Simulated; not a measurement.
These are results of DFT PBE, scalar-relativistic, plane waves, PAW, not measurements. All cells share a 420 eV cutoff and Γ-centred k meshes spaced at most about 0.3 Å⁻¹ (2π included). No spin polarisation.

Temperature and zero-point effects are left out.

Two forms of AlB₃P₄ were relaxed alike.

1.

```yaml
crystal:
  lattice:
    - [3.34513, 0.00000, 0.00000]
    - [0.00000, 3.34513, 0.00000]
    - [0.00000, 0.00000, 9.83709]
  atoms:
    - { symbol: Al, position: [0.00000, 0.00000, 0.00000] }
    - { symbol: B, position: [0.50000, 0.50000, 0.72736] }
    - { symbol: B, position: [0.00000, 0.00000, 0.50000] }
    - { symbol: B, position: [0.50000, 0.50000, 0.27264] }
    - { symbol: P, position: [0.00000, 0.50000, 0.61364] }
    - { symbol: P, position: [0.50000, 0.00000, 0.38636] }
    - { symbol: P, position: [0.00000, 0.50000, 0.16079] }
    - { symbol: P, position: [0.50000, 0.00000, 0.83921] }
```

2.

```yaml
crystal:
  lattice:
    - [6.75868, 0.00000, 0.00000]
    - [0.00000, 5.84769, 0.00000]
    - [0.00000, 0.00000, 5.58539]
  atoms:
    - { symbol: Al, position: [0.50000, 0.16271, 0.50184] }
    - { symbol: Al, position: [0.00000, 0.83729, 0.00184] }
    - { symbol: B, position: [0.50000, 0.81722, 0.99971] }
    - { symbol: B, position: [0.25161, 0.33756, 0.00156] }
    - { symbol: B, position: [0.74838, 0.33756, 0.00156] }
    - { symbol: B, position: [0.00000, 0.18278, 0.49971] }
    - { symbol: B, position: [0.24838, 0.66244, 0.50156] }
    - { symbol: B, position: [0.75162, 0.66244, 0.50156] }
    - { symbol: P, position: [0.50000, 0.15301, 0.91716] }
    - { symbol: P, position: [0.22474, 0.35193, 0.36192] }
    - { symbol: P, position: [0.77526, 0.35193, 0.36192] }
    - { symbol: P, position: [0.00000, 0.20992, 0.85932] }
    - { symbol: P, position: [0.00000, 0.84699, 0.41716] }
    - { symbol: P, position: [0.27526, 0.64807, 0.86192] }
    - { symbol: P, position: [0.72474, 0.64807, 0.86192] }
    - { symbol: P, position: [0.50000, 0.79008, 0.35932] }
```

Question: Which form is favoured at zero pressure, and by what margin per atom?

Answer: They are level within the accuracy (under 1 meV/atom apart). Cell 1 has Al and B ordered on zinc blende sites, space group P-4m2 (No. 115), 13.8 Å³/atom and a gap of 0.51 eV on its mesh; cell 2 has Al and B ordered on wurtzite sites, space group Pmn2_1 (No. 31), 13.8 Å³/atom and a gap of 0.80 eV. In cell 1, Al is surrounded by 4 P at 2.30 Å; around B on a site of symmetry 2mm lie 4 P at 2.00–2.01 Å; around P on its first site lie 4 B at 2.01 Å; 2 more sites not described. In cell 2, Al is surrounded by 4 P at 2.30–2.32 Å; around B on a site of symmetry m lie 4 P at 1.97–2.02 Å; P on a site of symmetry m is surrounded by 3 B at 2.02–2.05 Å and 1 Al at 2.32 Å; 3 more sites not described. Both come from invented guesses.

Kohn–Sham gaps at this level usually fall short of measured ones. Cells relaxed within their symmetry can be saddle points.
